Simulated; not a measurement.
**RaCl2 (CdI2 type): a single-point run**

Wanted: a converged single-point run for RaCl2 (CdI2 type), and a check of what comes out. The structure is shown as the input types it.

Method: DFT PBEsol, scalar-relativistic, plane waves, PAW.

6 further runs of the same task are left out: 1 that didn't finish, 5 set aside as unsound or not needed.

### 1 Starting point

The structure is trigonal, space group P-3m1 (No. 164). Conventional cell: a = 4.898 Å, b = 4.898 Å, c = 8.247 Å, α = 90.00°, β = 90.00°, γ = 120.00°. Ra (site symmetry -3m) is surrounded by 6 Cl at 3.13 Å. Cl (site symmetry 3m) has 3 Ra at 3.13 Å as nearest neighbours.

Coordinates:

```cif
data_structure
_symmetry_space_group_name_H-M 'P 1'
_symmetry_Int_Tables_number 1
_cell_length_a 4.8984
_cell_length_b 4.8984
_cell_length_c 8.2474
_cell_angle_alpha 90.000
_cell_angle_beta 90.000
_cell_angle_gamma 120.000
_cell_volume 171.38
loop_
_atom_site_label
_atom_site_type_symbol
_atom_site_fract_x
_atom_site_fract_y
_atom_site_fract_z
_atom_site_occupancy
Ra1 Ra 0.00000 0.00000 0.00000 1
Cl1 Cl 0.33333 0.66667 0.16250 1
Cl2 Cl 0.66667 0.33333 0.83750 1
```

### 2 The calculation

Contents of input.yaml:

```yaml
crystal:
  lattice:
    - [4.898405361425, -1.077349725879e-10, 0.0]
    - [-2.449202680619, 4.242143481082, 0.0]
    - [0.0, 0.0, 8.2474136045]
  atoms:
    - { symbol: Ra, position: [0.0, 0.0, 0.0] }
    - { symbol: Cl, position: [0.3333333333333, 0.6666666666667, 0.1624995677] }
    - { symbol: Cl, position: [0.6666666666667, 0.3333333333333, 0.8375004323] }
basis:
  ecutwfc: 600
  ecutrho_ratio: 2
kpoints:
  mp_grid: { grid: [6, 6, 4] }
hamiltonian:
  xc: pbesol
scf:
  occupations: { method: gaussian, width: 0.05 }
  max_iter: 80
output:
  forces: true
  stress: true
```

Run with:

```console
$ dft run input.yaml --threads 4 --pin off --max-ram 4096MiB --backend cpu --events-out ev --progress --plain --runs-dir out
```

Log, cut to the lines that bear on the results:

```text
Warning: basis.ecutrho_ratio = 2 (ecutrho = 1200 eV) is below the records' recommended 2700 eV
settings of this run that can trade accuracy for cost: basis.ecutrho_ratio < 4. Do not mix this run's numbers with those of runs without the same settings; the input reference describes each key
Warning: RAYON_NUM_THREADS=4 ignored (pool sized by the plan → 4); use --threads N
[...]
Pseudopotentials: kind: paw
Pseudopotential: Ra, paw, valence charge 20, recommended cutoff 540 eV (normal), Ra.paw
Pseudopotential: Cl, paw, valence charge 7, recommended cutoff 420 eV (normal), Cl.paw
Functional definition: PBEsol
[...]
Crystal: 3 atoms, lattice volume = 171.379 Å³
Basis set: ecut = 600 eV, 5733 PW (Γ), exchange–correlation on 72×72×120 points (8 copies of the dense FFT grid, shifted against one another)
Bands: 21, of which v1, the nominal top of the filled ones, is band 17 counted from 1 (16 counted from 0)
Symmetry: 12 space group operations
Space group: P-3m1 (ITA 164), of the structure as read, at distance tolerance 5.6e-5 Å
k-points: 24 of 144
[...]
SCF iter   1: F=—  HF=-17315.527766 eV  |F-HF|=—  |Δ(HF+E_count)|=         —  Δρ=2.09e-2  dr2=1.86e0  ethr=3.10e-3  ⟨swp⟩=9.1  Hψ=3188  notcnv=0
[...]
SCF iter   8: F=-17315.008110 eV  HF=-17315.008110 eV  |F-HF|=1.12e-7  |Δ(HF+E_count)|=   9.94e-6  Δρ=9.57e-7  dr2=9.63e-10  ethr=1.05e-10  ⟨swp⟩=3.0  Hψ=2358  notcnv=0
[...]
SCF converged after 8 iterations
Free energy (F): -17315.008110 eV
[...]
E sigma→0 (E₀):  -17315.008110 eV
Fermi energy:    1.731596 eV
[...]
--- Forces (eV/Å), atoms counted from 1 ---
  atom   1  Ra    -0.00000000    -0.00000000     0.00000000
  atom   2  Cl     0.00000000     0.00000000     0.00436815
  atom   3  Cl    -0.00000000    -0.00000000    -0.00436815
[...]
--- Stress (GPa, compression-positive) ---
        2.964158       0.000000      -0.000000
        0.000000       2.964158       0.000000
       -0.000000       0.000000       2.995740
  P = ⅓ Tr σ = 2.9747 GPa (29.747 kbar)
settings of this run that can trade accuracy for cost: basis.ecutrho_ratio < 4. Do not mix this run's numbers with those of runs without the same settings; the input reference describes each key
```

Wall time 3.7 s (4 threads of Arm Neoverse V1, shared host); peak memory 0.66 GiB.

### 3 A second look at the input

The program finished normally, with warnings (cutoff below recommended). Its log warns: «basis.ecutrho_ratio = 2 (ecutrho = 1200 eV) is below the records' recommended 2700 eV»

In the input, basis.ecutrho_ratio is 2. The density grid can't hold the products of the orbitals.

To check: set basis.ecutrho_ratio to 5.

### 4 Second run, to compare

Other changes include scf.max_iter, kpoints.band_path, scf.n_extra_bands, output requests.

Contents of input.yaml:

```yaml
crystal:
  lattice:
    - [4.8984053614, -1.0e-10, 0.0]
    - [-2.4492026806, 4.2421434811, 0.0]
    - [0.0, 0.0, 8.2474136045]
  atoms:
    - { symbol: Ra, position: [0.0, 0.0, 0.0] }
    - { symbol: Cl, position: [0.3333333333, 0.6666666667, 0.1624995677] }
    - { symbol: Cl, position: [0.6666666667, 0.3333333333, 0.8375004323] }
basis:
  ecutwfc: 600
  ecutrho_ratio: 5
kpoints:
  mp_grid: { grid: [6, 6, 4] }
  band_path:
    path:
      - [[0.0, 0.0, 0.0], [0.5, 0.0, 0.0], [0.33333333, 0.33333333, 0.0], [0.0, 0.0, 0.0], [0.0, 0.0, 0.5], [0.5, 0.0, 0.5], [0.33333333, 0.33333333, 0.5], [0.0, 0.0, 0.5]]
      - [[0.5, 0.0, 0.5], [0.5, 0.0, 0.0]]
      - [[0.33333333, 0.33333333, 0.5], [0.33333333, 0.33333333, 0.0]]
    npoints: 14
hamiltonian:
  xc: pbesol
scf:
  occupations: { method: gaussian, width: 0.05 }
  n_extra_bands: 12
output:
  forces: true
  stress: true
  eigenvalues: true
  populations: true
  dos: { projected: true, de: 0.02, nscf_kmesh: { grid: [9, 9, 6] } }
  bader: false
  write_density: true
  write_potential: true
  elf: true
  volumetric_format: npy
```

Run with:

```console
$ dft run input.yaml --threads 4 --pin off --max-ram 4096MiB --backend cpu --events-out ev --progress --plain --runs-dir out
```

The main lines of its log:

```text
[...]
Basis set: ecut = 600 eV, 5733 PW (Γ), exchange–correlation on 90×90×150 points (8 copies of the dense FFT grid, shifted against one another)
[...]
k-points: 24 of 144
[...]
SCF iter   1: F=—  HF=-17314.633423 eV  |F-HF|=—  |Δ(HF+E_count)|=         —  Δρ=2.10e-2  dr2=1.88e0  ethr=3.10e-3  ⟨swp⟩=8.3  Hψ=4350  notcnv=0  defer=12
preconditioner: auto → Resta (q_TF=auto, 2.084 Å⁻¹)  ε∞=1.9  [insulator: Δε(μ)=6.028 eV  Ē_g=14.172 eV  σ=0.050 eV  W_gap=1.00  n_scr=22 (ndim 8)  ℏωp=13.3 eV  f_vac=0.343  D(μ)=0.00/eV (n_scr^D=0)  ε∞_Penn≈1.9]
SCF iter   2: F=—  HF=-17314.083377 eV  |F-HF|=—  |Δ(HF+E_count)|=   5.50e-1  Δρ=8.17e-3  dr2=2.14e-1  ethr=3.10e-3  ⟨swp⟩=3.0  Hψ=1302  notcnv=0  defer=144
[...]
SCF iter   7: F=—  HF=-17314.110070 eV  |F-HF|=—  |Δ(HF+E_count)|=   8.77e-5  Δρ=4.41e-6  dr2=3.92e-8  ethr=2.94e-10  ⟨swp⟩=18.1  Hψ=7273  notcnv=0
SCF iter   8: F=-17314.110070 eV  HF=-17314.110070 eV  |F-HF|=2.71e-9  |Δ(HF+E_count)|=   1.01e-7  Δρ=6.97e-7  dr2=1.53e-9  ethr=1.15e-10  ⟨swp⟩=8.6  Hψ=4228  notcnv=0
[...]
SCF converged after 8 iterations
Free energy (F): -17314.110070 eV
[...]
E sigma→0 (E₀):  -17314.110070 eV
Fermi energy:    1.732431 eV
[...]
  P = ⅓ Tr σ = -0.0172 GPa (-0.172 kbar)
[...]
```

Run time: 15 s. Hardware: 4 threads of Arm Neoverse V1, shared host; peak memory 1.1 GiB.

Density in a lattice plane of the grid's cell (edges 4.90 and 8.25 Å, at 0.000 of the third edge), which holds Ra.

Ten even steps from ' ' (0.00 e/Å³) to '@' (40.72 e/Å³):
```
::..                      ..
                            
                            
                            
                            
                            
                            
                            
                            
                            
                            
                            
                            
                            
                            
                            
                            
                            
::..                      ..
@@::                      ::
```
Columns run along the first of these edges and rows up along the second, over one cell in 14 and 20 even steps from the bottom left corner. Atoms in the plane (fractional): Ra at (0.00, 0.00).

ELF in the same plane.

Ten even steps from ' ' (0.00) to '@' (0.73):
```
..==@@@@--  ......  --@@@@==
@@@@@@**....==++==....**@@@@
@@@@**..  --##%%##--  ..**@@
==--..  ..++##%%##++..  ..--
        ..++**##**++..      
        ..--======--..      
          ..::::::..        
                            
                            
                            
                            
                            
          ..::::::..        
        ..--======--..      
        ..++**##**++..      
==--..  ..++##%%##++..  ..--
@@@@**..  --##%%##--  ..**@@
@@@@@@**....==++==....**@@@@
..==@@@@--  ......  --@@@@==
    ##@@++          ++@@##  
```
Columns run along the first of these edges and rows up along the second, over one cell in 14 and 20 even steps from the bottom left corner. Atoms in the plane (fractional): Ra at (0.00, 0.00).

Both are smooth fields of the valence electrons: close to the nuclei they are not physical.

The highest ELF values outside the cores: 0.89 in the shell around Cl, 0.8 Å from Cl; 0.75 beside Ra, off the lines to its neighbours, 1.2 Å from Ra.

```csv
run,ending,energy change,pressure (GPa),gap (eV),force (eV/Å),cycles,time
first try,converged,-299.3 meV/atom,3.0,5.18,0.00,8,3.7 s
second try,converged,0,0.0,5.18,0.00,8,15 s
```

### 5 Summary of results

```
                           quantity                    value
                          first try  converged, 8 SCF cycles
                 fault in the input  density grid too coarse
                         second try  converged, 8 SCF cycles
energy (zero set by the potentials)           -17314.1101 eV
                           pressure                -0.02 GPa
                    gap on the mesh                  5.18 eV
                      largest force               0.005 eV/Å
```

In words: Both runs converge, but the first lies -299.3 meV/atom from the second; on mending, the pressure goes from 3.0 to 0.0 GPa. The second, on usual settings, is the one to trust of the two, though its own convergence isn't tested here. The largest force in the second run is 0.005 eV/Å, so the atoms are close to their relaxed places. The gap of the reference lacks spin-orbit coupling, though the cell holds Ra.

The gaps are Kohn-Sham values of a semilocal functional, not quasiparticle or optical gaps. Such gaps usually fall short of the measured ones.
